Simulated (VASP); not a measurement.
# InAs (F-43m) in VASP: single point with r2SCAN

Aim: the single point of InAs with r2SCAN.

Program: VASP 6.6.1. These are calculated values, not measurements. Logs are shortened: lines on timing, memory, paths and dates and some standing lists are left out, and cuts for length are marked.

**The experiment to reproduce.**

From a printed reference work, data compilation, for a bulk crystal of InAs at 4.2 K: band gap 0.418 eV (direct).

How close the calculation comes is told below.

## 1. The cell of the first run

Symmetry: F-43m, No. 216, cubic system. Conventional cell: a = 6.109 Å, b = 6.109 Å, c = 6.109 Å, α = 90.00°, β = 90.00°, γ = 90.00°. In (site symmetry -43m) has 4 As at 2.65 Å within 3.5 Å. As (site symmetry -43m) has 4 In at 2.65 Å within 3.5 Å.

## 2. Single point, r2SCAN

POSCAR reads:

```
InAs
1.0
    0.0000000000      3.0545915924      3.0545915924
    3.0545915924      0.0000000000      3.0545915924
    3.0545915924      3.0545915924      0.0000000000
In As
1 1
Direct
    0.0000000000      0.0000000000      0.0000000000
    0.2500000000      0.2500000000      0.2500000000
```

INCAR.step1 reads:

```
SYSTEM = InAs
ALGO = Normal
EDIFF = 1E-5
ENCUT = 550
GGA = PE
GGA_COMPAT = .False.
ISMEAR = -1
LASPH = .True.
LCHARG = .False.
LREAL = .False.
LWAVE = .True.
NBANDS = 16
NELM = 120
PREC = Accurate
SIGMA = 0.02
```

INCAR.step2 reads:

```
SYSTEM = InAs
ALGO = Normal
EDIFF = 1E-6
ENCUT = 550
GGA_COMPAT = .False.
ISIF = 2
ISMEAR = -1
ISTART = 1
LASPH = .True.
LCHARG = .True.
LELF = .True.
LMIXTAU = .True.
LREAL = .False.
LVHAR = .True.
LWAVE = .False.
METAGGA = R2SCAN
NBANDS = 16
NELM = 120
PREC = Accurate
SIGMA = 0.02
```

KPOINTS reads:

```
k-points
0
Gamma
  8 8 8
  0 0 0
```

Potentials or basis: VASP PAW PBE potentials, release 64 (In_d, As).

On the command line:

```bash
$ cat potpaw_PBE.64/In_d/POTCAR potpaw_PBE.64/As/POTCAR > POTCAR
$ cp INCAR.step1 INCAR
$ mpirun -np 1 vasp_std > vasp.out
$ cp INCAR.step2 INCAR
$ mpirun -np 1 vasp_std > vasp.out
```

OUTCAR:

```text
SYSTEM = InAs
   EDIFF = 1E-6
   ENCUT = 550
   ISIF = 2
   ISMEAR = -1
   ISTART = 1
   LASPH = .True.
   LREAL = .False.
   METAGGA = R2SCAN
   NELM = 120
   PREC = Accurate

 ion  position               nearest neighbor table
   1  0.000  0.000  0.000-   2 2.65   2 2.65   2 2.65   2 2.65
   2  0.250  0.250  0.250-   1 2.65   1 2.65   1 2.65   1 2.65

  LATTYP: Found a face centered cubic cell.
 ALAT       =     6.1091831848

  Lattice vectors:

 A1 = (   0.0000000000,   3.0545915924,   3.0545915924)
 A2 = (   3.0545915924,   0.0000000000,   3.0545915924)
 A3 = (   3.0545915924,   3.0545915924,   0.0000000000)

Analysis of symmetry for initial positions (statically):
=====================================================================
 Subroutine PRICEL returns:
 Original cell was already a primitive cell.

 Routine SETGRP: Setting up the symmetry group for a
 face centered cubic supercell.

 Subroutine GETGRP returns: Found 24 space group operations
 (whereof 24 operations were pure point group operations)
 out of a pool of 48 trial point group operations.

The static configuration has the point symmetry T_d .

Analysis of symmetry for dynamics (positions and initial velocities):
=====================================================================
 Subroutine PRICEL returns:
 Original cell was already a primitive cell.

 Routine SETGRP: Setting up the symmetry group for a
 face centered cubic supercell.

 Subroutine GETGRP returns: Found 24 space group operations
 (whereof 24 operations were pure point group operations)
 out of a pool of 48 trial point group operations.

The dynamic configuration has the point symmetry T_d .

 Subroutine INISYM returns: Found 24 space group operations
 (whereof 24 operations are pure point group operations),
 and found     1 'primitive' translations

----------------------------------------------------------------------------------------

                                     Primitive cell

  volume of cell :      57.0019

  direct lattice vectors                    reciprocal lattice vectors
     0.000000000  3.054591592  3.054591592    -0.163688004  0.163688004  0.163688004
     3.054591592  0.000000000  3.054591592     0.163688004 -0.163688004  0.163688004
     3.054591592  3.054591592  0.000000000     0.163688004  0.163688004 -0.163688004

  length of vectors
     4.319844857  4.319844857  4.319844857     0.283515939  0.283515939  0.283515939

  position of ions in fractional coordinates (direct lattice)
     0.000000000  0.000000000  0.000000000
     0.250000000  0.250000000  0.250000000

  ion indices of the primitive-cell ions
   primitive index   ion index
                 1           1
                 2           2

----------------------------------------------------------------------------------------

 KPOINTS: k-points

Automatic generation of k-mesh.
 Grid dimensions read from file:
 generate k-points for:    8    8    8

 Generating k-lattice:

  Cartesian coordinates                     Fractional coordinates (reciprocal lattice)
    -0.020461000  0.020461000  0.020461000     0.125000000  0.000000000  0.000000000
     0.020461000 -0.020461000  0.020461000     0.000000000  0.125000000  0.000000000
     0.020461000  0.020461000 -0.020461000     0.000000000  0.000000000  0.125000000

  Length of vectors
     0.035439492  0.035439492  0.035439492

  Shift w.r.t. Gamma in fractional coordinates (k-lattice)
     0.000000000  0.000000000  0.000000000

 Subroutine IBZKPT returns following result:
 ===========================================

 Found     29 irreducible k-points:

 Following reciprocal coordinates:
            Coordinates               Weight
  0.000000  0.000000  0.000000      1.000000
  0.125000  0.000000  0.000000      8.000000
  0.250000  0.000000  0.000000      8.000000
  0.375000  0.000000  0.000000      8.000000
  0.500000  0.000000  0.000000      4.000000
  0.125000  0.125000  0.000000      6.000000
[... 16 lines left out ...]
  0.500000  0.250000  0.125000     48.000000
 -0.375000  0.250000  0.125000     24.000000
 [... further k-points ...]
   k-points           NKPTS =     29   k-points in BZ     NKDIM =     29   number of bands    NBANDS=     16
   number of dos      NEDOS =    301   number of ions     NIONS =      2
   total plane-waves  NPLWV =  46656
   dimension x,y,z NGX =    36 NGY =   36 NGZ =   36
   dimension x,y,z NGXF=    72 NGYF=   72 NGZF=   72
   ions per type =               1   1
   NGX,Y,Z   is equivalent  to a cutoff of  13.85, 13.85, 13.85 a.u.
   NGXF,Y,Z  is equivalent  to a cutoff of  27.71, 27.71, 27.71 a.u.
 SYSTEM =  InAs
   PREC   = accura    normal or accurate (medium, high low for compatibility)
   ISTART =      1    job   : 0-new  1-cont  2-samecut
   ICHARG =      0    charge: 1-file 2-atom 10-const
   ISPIN  =      1    spin polarized calculation?
   LNONCOLLINEAR =      F non collinear calculations
   LSORBIT =      F    spin-orbit coupling
   LASPH  =      T    aspherical Exc in radial PAW
   ENCUT  =  550.0 eV  40.42 Ry    6.36 a.u.   8.26  8.26  8.26*2*pi/ulx,y,z
   NELM   =    120;   NELMIN=  2; NELMDL=  0     # of ELM steps
   EDIFF  = 0.1E-05   stopping-criterion for ELM
   LREAL  =      F    real-space projection
   EDIFFG = 0.1E-04   stopping-criterion for IOM
   NSW    =      0    number of steps for IOM
   IBRION =     -1    ionic relax: 0-MD 1-quasi-New 2-CG
   NFREE  =      0    steps in history (QN), initial steepest desc. (CG)
   ISIF   =      2    stress and relaxation
   ISYM   =      2    0-nonsym 1-usesym 2-fastsym
   POTIM  = 0.5000    time-step for ionic-motion
   TEBEG  =    0.0;   TEEND  =   0.0 temperature during run
   PSTRESS=    0.0 pullay stress
   NELECT =      18.0000    total number of electrons
   NUPDOWN=      -1.0000    fix difference up-down
   EMIN   =  10.00;   EMAX   =-10.00  energy-range for DOS
   EFERMI =   0.00;   METHOD = LEGACY
   ISMEAR =    -1;   SIGMA  =   0.02  broadening in eV -4-tet -1-fermi 0-gaus
   EFERMI_NEDOS =   21; number of points for ismear=-14 and -15
   IALGO  =     38    algorithm
   IMIX   =      4    mixing-type and parameters
     AMIX     =   0.40;   BMIX     =  1.00
     AMIX_MAG =   1.60;   BMIX_MAG =  1.00
  volume/ion in A,a.u.               =      28.50       192.33
  Fermi-wavevector in a.u.,A,eV,Ry     =   1.114814  2.106693 16.909468  1.242811
  Thomas-Fermi vector in A             =   2.251413
   LORBIT       =      0    0 simple, 1 ext, 2 COOP (PROOUT), +10 PAW based schemes
   METAGGA = R2SCAN    functional components
   LHFCALC =     F    Hartree Fock is set to
   AEXX    =    0.0000 exact exchange contribution
   IVDW    =     0    specifies the selected vdW correction
   LEPSILON=     F    determine dielectric tensor
   LRPA    =     F    only Hartree local field effects (RPA)
 non-spin polarized calculation
  energy-cutoff  :      550.00
  volume of cell :       57.00
 maximum number of plane-waves:      1700
 NGX is ok and might be reduce to    36

 number of electron      18.0000002 magnetization

 Free energy of the ion-electron system (eV)
  ---------------------------------------------------
  ext. energy  EPLUGINS =         0.00000000
  ---------------------------------------------------
  free energy    TOTEN  =       -38.05918151 eV

  energy without entropy =      -38.05908385  energy(sigma->0) =      -38.05913268

 E-fermi :   4.0195     XC(G=0):  -9.5158

 val. band max:        3.9670326411   @ k =   0.0000   0.0000   0.0000
 cond. band min:       4.0467651943   @ k =   0.0000   0.0000   0.0000
 fundamental gap:      0.0797325532
 Fermi energy:         4.0194627605

 k-point     1 :       0.0000    0.0000    0.0000
  band No.  band energies     occupation
      1     -10.8270      2.00000
      2     -10.8270      2.00000
      3     -10.8270      2.00000
      4     -10.6926      2.00000
      5     -10.6926      2.00000
      6      -8.1331      2.00000
[... 8 lines left out ...]
     15      14.0635      0.00000
     16      14.0635      0.00000

 k-point     2 :       0.1250    0.0000    0.0000
  band No.  band energies     occupation
      1     -10.8464      2.00000
      2     -10.8213      2.00000
      3     -10.8213      2.00000
      4     -10.6927      2.00000
      5     -10.6927      2.00000
      6      -7.9720      2.00000
[... 8 lines left out ...]
     15      13.2173      0.00000
     16      13.2173      0.00000

 k-point     3 :       0.2500    0.0000    0.0000
  band No.  band energies     occupation
      1     -10.8903      2.00000
      2     -10.8088      2.00000
      3     -10.8088      2.00000
      4     -10.6914      2.00000
      5     -10.6914      2.00000
      6      -7.5324      2.00000
[... 8 lines left out ...]
     15      12.9757      0.00000
     16      12.9757      0.00000

 k-point     4 :       0.3750    0.0000    0.0000
  band No.  band energies     occupation
      1     -10.9308      2.00000
      2     -10.7985      2.00000
      3     -10.7985      2.00000
      4     -10.6879      2.00000
      5     -10.6879      2.00000
      6      -6.9767      2.00000
[... 8 lines left out ...]
     15      13.9454      0.00000
     16      13.9454      0.00000

 k-point     5 :       0.5000    0.0000    0.0000
  band No.  band energies     occupation
      1     -10.9467      2.00000
      2     -10.7950      2.00000
      3     -10.7950      2.00000
      4     -10.6856      2.00000
      5     -10.6856      2.00000
      6      -6.6851      2.00000
[... 8 lines left out ...]
     15      15.2390      0.00000
     16      15.2390      0.00000

 k-point     6 :       0.1250    0.1250    0.0000
  band No.  band energies     occupation
      1     -10.8586      2.00000
      2     -10.8158      2.00000
      3     -10.8158      2.00000
      4     -10.6968      2.00000
      5     -10.6894      2.00000
      6      -7.9187      2.00000
[... 8 lines left out ...]
     15      13.1409      0.00000
     16      14.2403      0.00000

 k-point     7 :       0.2500    0.1250    0.0000
  band No.  band energies     occupation
      1     -10.8943      2.00000
      2     -10.8052      2.00000
      3     -10.8028      2.00000
      4     -10.6998      2.00000
      5     -10.6864      2.00000
      6      -7.5713      2.00000
[... 8 lines left out ...]
     15      13.9992      0.00000
     16      14.0444      0.00000

 k-point     8 :       0.3750    0.1250    0.0000
  band No.  band energies     occupation
      1     -10.9314      2.00000
      2     -10.7961      2.00000
      3     -10.7915      2.00000
      4     -10.6982      2.00000
      5     -10.6837      2.00000
      6      -7.0418      2.00000
[... 8 lines left out ...]
     15      13.9146      0.00000
     16      14.6250      0.00000

 k-point     9 :       0.5000    0.1250    0.0000
  band No.  band energies     occupation
      1     -10.9519      2.00000
      2     -10.7914      2.00000
      3     -10.7874      2.00000
      4     -10.6923      2.00000
      5     -10.6842      2.00000
      6      -6.6241      2.00000
[... 8 lines left out ...]
     15      14.6778      0.00000
     16      15.2904      0.00000
[... 172 lines left out ...]
 k-point    19 :       0.5000    0.3750    0.0000
  band No.  band energies     occupation
      1     -10.9945      2.00000
      2     -10.7576      2.00000
      3     -10.7539      2.00000
      4     -10.7215      2.00000
      5     -10.6737      2.00000
      6      -6.2517      2.00000
[... 8 lines left out ...]
     15      15.8083      0.00000
     16      16.3664      0.00000

 k-point    20 :      -0.3750    0.3750    0.0000
  band No.  band energies     occupation
      1     -10.9857      2.00000
      2     -10.7683      2.00000
      3     -10.7590      2.00000
      4     -10.7117      2.00000
      5     -10.6802      2.00000
      6      -6.1704      2.00000
[... 8 lines left out ...]
     15      14.4023      0.00000
     16      17.2933      0.00000

 k-point    21 :       0.5000    0.5000    0.0000
  band No.  band energies     occupation
      1     -11.0054      2.00000
      2     -10.7480      2.00000
      3     -10.7480      2.00000
      4     -10.7278      2.00000
      5     -10.6704      2.00000
      6      -6.1513      2.00000
[... 8 lines left out ...]
     15      15.9724      0.00000
     16      16.6785      0.00000

 k-point    22 :       0.3750    0.2500    0.1250
  band No.  band energies     occupation
      1     -10.9275      2.00000
      2     -10.7938      2.00000
      3     -10.7891      2.00000
      4     -10.7034      2.00000
      5     -10.6834      2.00000
      6      -7.1734      2.00000
[... 8 lines left out ...]
     15      14.5792      0.00000
     16      15.2543      0.00000

 k-point    23 :       0.5000    0.2500    0.1250
  band No.  band energies     occupation
      1     -10.9540      2.00000
      2     -10.7875      2.00000
      3     -10.7781      2.00000
      4     -10.7012      2.00000
      5     -10.6836      2.00000
      6      -6.6773      2.00000
[... 8 lines left out ...]
     15      14.7572      0.00000
     16      15.6041      0.00000

 k-point    24 :      -0.3750    0.2500    0.1250
  band No.  band energies     occupation
      1     -10.9641      2.00000
      2     -10.7860      2.00000
      3     -10.7740      2.00000
      4     -10.6976      2.00000
      5     -10.6855      2.00000
      6      -6.4231      2.00000
[... 8 lines left out ...]
     15      14.8888      0.00000
     16      15.6165      0.00000

 [... further k-points ...]

------------------------ aborting loop because EDIFF is reached ----------------------------------------

  FORCE on cell =-STRESS in cart. coord.  units (eV):
  Direction    XX          YY          ZZ          XY          YZ          ZX
  --------------------------------------------------------------------------------------
  -------------------------------------------------------------------------------------
  Total       -0.0056414     -0.0056414     -0.0056414      0.0000000      0.0000000     -0.0000000
  in kB       -0.1585665     -0.1585665     -0.1585665      0.0000000      0.0000000     -0.0000000
  external PRESSURE =      -0.1585665 kB  Pullay stress =       0.0000000 kB

 VOLUME and BASIS-vectors are now :
 -----------------------------------------------------------------------------
  energy-cutoff  :      550.00
  volume of cell :       57.00
      direct lattice vectors                 reciprocal lattice vectors
     0.000000000  3.054591592  3.054591592    -0.163688004  0.163688004  0.163688004
     3.054591592  0.000000000  3.054591592     0.163688004 -0.163688004  0.163688004
     3.054591592  3.054591592  0.000000000     0.163688004  0.163688004 -0.163688004

 POSITION                                       TOTAL-FORCE (eV/Angst)
 -----------------------------------------------------------------------------------
      0.00000      0.00000      0.00000         0.000000      0.000000      0.000000
      1.52730      1.52730      1.52730        -0.000000     -0.000000     -0.000000
 -----------------------------------------------------------------------------------
    total drift:                                0.000000      0.000000     -0.000000

  FREE ENERGIE OF THE ION-ELECTRON SYSTEM (eV)
  ---------------------------------------------------
  free  energy   TOTEN  =       -38.0591815101 eV

  energy  without entropy=      -38.0590838496  energy(sigma->0) =      -38.05913268
```

Wall time 1.8 min (1 thread of Intel Xeon 8481C, shared host); peak memory 0.23 GiB.

What came out:

| Quantity | Value |
| --- | --- |
| Free energy | -38.0592 eV |
| Pressure | 0.0 GPa |
| Band gap on the k mesh | 0.08 eV |

Caveat: semilocal functionals underestimate gaps, and a narrow one can read as zero; the PAW data sets were made with another functional, which shifts forces and pressure a little; spin-orbit coupling is left out, which moves the levels of the heavy elements.

## 3. Against experiment

Step 2. Against the measured gap of InAs, 0.418 eV (direct; 4.2 K; a printed reference work, data compilation), the calculated 0.08 eV is off by -0.34 eV. Spin-orbit coupling on As, In is left out. The value is that of r2SCAN, without temperature or zero-point motion.
